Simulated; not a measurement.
input.yaml

```yaml
crystal:
  lattice:
    - [0.0, 1.5797401816, 1.5797401816]
    - [1.5797401816, 0.0, 1.5797401816]
    - [1.5797401816, 1.5797401816, 0.0]
  atoms:
    - { symbol: Be, position: [0.0, 0.0, 0.0] }
hamiltonian:
  xc: r2scan
  pseudopotentials:
    kind: paw_fr
    paw:
      Be: "pseudopotentials/Be.paw"
basis:
  ecutwfc: 500
  fft_grid_basis: typed
kpoints:
  mp_grid: { grid: [17, 17, 17], shift: [0, 0, 0] }
magnetization:
  noncollinear: true
  spin_orbit: true
scf:
  occupations: { method: fermi_dirac, width: 0.1 }
output:
  write_density: true
  write_potential: true
  elf: true
  volumetric_format: npy
```

Output

```
Engine: dft, x86_64-unknown-linux-gnu
Pseudopotentials: kind: paw_fr
Pseudopotential: Be, paw_fr, valence charge 2, recommended cutoff 500 eV (meta_gga) 
Functional definition: r2SCAN
  parameter k0 = 0.174
  parameter k1 = 0.065
  parameter a1 = 4.9479
  exchange = r2scan_x(k0 = k0, k1 = k1, a1 = a1)
  correlation = r2scan_c
non-collinear run that drives no moment, with spin-orbit: no starting moment large enough to seed its density (crystal.atoms[].spin), no starting occupations that ask for one, no magnetisation constraint and no magnetic field, so the semilocal B_xc is pinned to zero
Crystal: 1 atoms, lattice volume = 7.885 Å³
Basis set: ecut = 500 eV, 181 PW (Γ), exchange–correlation on 72×72×72 points (64 copies of the dense FFT grid, shifted against one another)
Bands: 10, of which v1, the nominal top of the filled ones, is band 2 counted from 1 (1 counted from 0)
Symmetry: 48 space group operations + 48 with time reversal
Magnetic group: BNS 225.117 (UNI 1619), of the structure as read, at distance tolerance 2.0e-5 Å
k-points: 165 of 4913
Projection manifold: j_resolved (fully-relativistic pseudo-atomic orbitals)
Non-local potential: Be, projectors of the file, l = 0: 2, l = 1: 4, l = 2: 2
PAW form: soft (Blöchl's): semilocal exchange-correlation on the pseudo side does not see the compensation charge
PAW frozen core: Be, regenerated for the run's functional (the file was generated under x = pbe(κ = 0.804, μ = 0.2195149727645171), c = pbe(β = 0.06672455060314922))
PAW one-centre angular grid: Be, 302 points (default); XC on 224 Gauss nodes
Initial density: superposition of atomic densities (chi_scale 0.1, normalization cell)
Initial wavefunctions: pseudopotential atomic-orbital guess
Functional: x = r2scan, c = r2scan; τ floored in thin density (d = 2e-4 eV/Å³)
iter 1 solved again at ethr=8.62e-5 eV; its pass at ethr=3.10e-3 eV (dr2=1.72e-3 eV) is discarded
SCF iter   1: F=—  HF=-93.218245 eV  |F-HF|=—  |Δ(HF+E_count)|=         —  Δρ=6.72e-3  dr2=1.72e-3  dr2_τ=7.31e-3  dr2_m=0.00e0 (ungated)  ethr=8.62e-5  |M|=0.00e0 ∫|m|=0.00e0 μB  |m|>n=0.0e0 m-floor=0.0e0 τ_xc=0.0e0  β_m=0.30  ⟨swp⟩=1.4  Hψ=6969  notcnv=0
SCF iter   2: F=—  HF=-93.236204 eV  |F-HF|=—  |Δ(HF+E_count)|=   1.80e-2  Δρ=5.16e-3  dr2=1.13e-3  dr2_τ=9.17e-5  dr2_m=0.00e0 (ungated)  ethr=8.58e-5  |M|=0.00e0 ∫|m|=0.00e0 μB  |m|>n=0.0e0 m-floor=0.0e0 τ_xc=0.0e0  β_m=0.65  ⟨swp⟩=2.0  Hψ=1651  notcnv=0
SCF iter   3: F=—  HF=-93.249416 eV  |F-HF|=—  |Δ(HF+E_count)|=   1.32e-2  Δρ=1.60e-3  dr2=1.43e-4  dr2_τ=1.00e-6  dr2_m=0.00e0 (ungated)  ethr=5.63e-5  |M|=0.00e0 ∫|m|=0.00e0 μB  |m|>n=0.0e0 m-floor=0.0e0 τ_xc=0.0e0  β_m=0.53  ⟨swp⟩=2.1  Hψ=1619  notcnv=0
SCF iter   4: F=—  HF=-93.249396 eV  |F-HF|=—  |Δ(HF+E_count)|=   2.03e-5  Δρ=8.69e-4  dr2=4.20e-5  dr2_τ=1.32e-7  dr2_m=0.00e0 (ungated)  ethr=7.16e-6  |M|=0.00e0 ∫|m|=0.00e0 μB  |m|>n=0.0e0 m-floor=0.0e0 τ_xc=0.0e0  β_m=0.63  ⟨swp⟩=1.0  Hψ=825  notcnv=0
SCF iter   5: F=—  HF=-93.249391 eV  |F-HF|=—  |Δ(HF+E_count)|=   5.01e-6  Δρ=2.75e-5  dr2=2.94e-8  dr2_τ=4.65e-10  dr2_m=0.00e0 (ungated)  ethr=5.00e-9  |M|=0.00e0 ∫|m|=0.00e0 μB  |m|>n=0.0e0 m-floor=0.0e0 τ_xc=0.0e0  β_m=0.82  ⟨swp⟩=2.8  Hψ=3526  notcnv=0
SCF iter   6: F=-93.249391 eV  HF=-93.249391 eV  |F-HF|=5.92e-10  |Δ(HF+E_count)|=   1.90e-9  Δρ=5.34e-6  dr2=1.00e-9  dr2_τ=2.96e-11  dr2_m=0.00e0 (ungated)  ethr=1.47e-9  |M|=0.00e0 ∫|m|=0.00e0 μB  |m|>n=0.0e0 m-floor=0.0e0 τ_xc=0.0e0  ⟨swp⟩=1.0  Hψ=1982  notcnv=0
SCF 1 converged in 6 iterations: F = -93.249391 eV  dr2 = 1.00e-9
SCF converged after 6 iterations
Magnetization: |M| = 0.0000 μB,  M = (+0.0000, +0.0000, +0.0000) μB
Absolute magnetization: 0.0000 μB (∫|m|)
  site 0: m = (+0.0000, +0.0000, +0.0000) μB, |m| = 0.0000 μB  (R = 0.92 Å)
Free energy (F): -93.249391 eV
Harris-Foulkes:  -93.249391 eV  (|F-HF|=5.92e-10)
Internal energy: -93.245338 eV  (E = F + TS)
E sigma→0 (E₀):  -93.247364 eV
Entropy (-TS):   -0.004053 eV (-4.053 meV/atom)
Fermi energy:    8.715240 eV
--- Per-component energies (eV) ---
  E_band       = 5.696070
  E_kinetic    = 21.071846
  E_local      = 3.215373  (includes V_loc(G=0)·N_el)
  E_nonlocal   = 4.124889
  E_hartree    = 0.028449
  E_xc         = -18.988694
  E_vxc        = -22.337720  (∫ρ·V_xc dr)
  E_paw        = -60.893222  (= ΣΔE_a)
  E_vpaw       = -1.319061  (= ΣTr[D̂ρ^β])
  E_aug_tail   = -0.000000  (compensation charges beyond the density's cutoff)
  E_vtau       = 0.883864  (kinetic-family band-sum trace: ∫τ·v_τ [+ j·A + Jᵃ·Aᵃ] dr)
  E_ewald      = -41.791928
  E_core_change = -0.012050  (= ΣΔE_core)
  E_smearing   = -0.004053  (= −TS)
  E_closure    = 0.000000  (closes the sum)
  Σ components = -93.249391   (vs F -93.249391, Δ=0.00e0)
--- Band table (eV; the first three rows and the last of 165) ---
  k-point 0: bands = ["-4.0015", "-4.0015", "29.8878", "29.8878", "29.8932", "29.8932", "29.8932", "29.8932", "39.2103", "39.2103"]
  k-point 1: bands = ["-3.8776", "-3.8776", "28.8237", "28.8237", "29.6635", "29.6635", "29.6669", "29.6669", "38.0254", "38.0254"]
  k-point 2: bands = ["-3.5057", "-3.5057", "26.1310", "26.1310", "29.1121", "29.1121", "29.1153", "29.1153", "37.5288", "37.5288"]
  k-point 164: bands = ["8.8606", "8.8606", "10.3589", "10.3589", "12.5815", "12.5815", "19.7511", "19.7511", "35.7528", "35.7528"]
```

Launched by

```sh
dft run input.yaml --threads 1 --pin off --max-ram 3584MiB --backend cpu --events-out ev --progress --plain --runs-dir out
```

On 1 thread of Intel(R) Xeon(R) Platinum 8259CL CPU @ 2.50GHz (Skylake/Cascade Lake) (shared host) this took about 13 s of wall time and 13 s of CPU time.
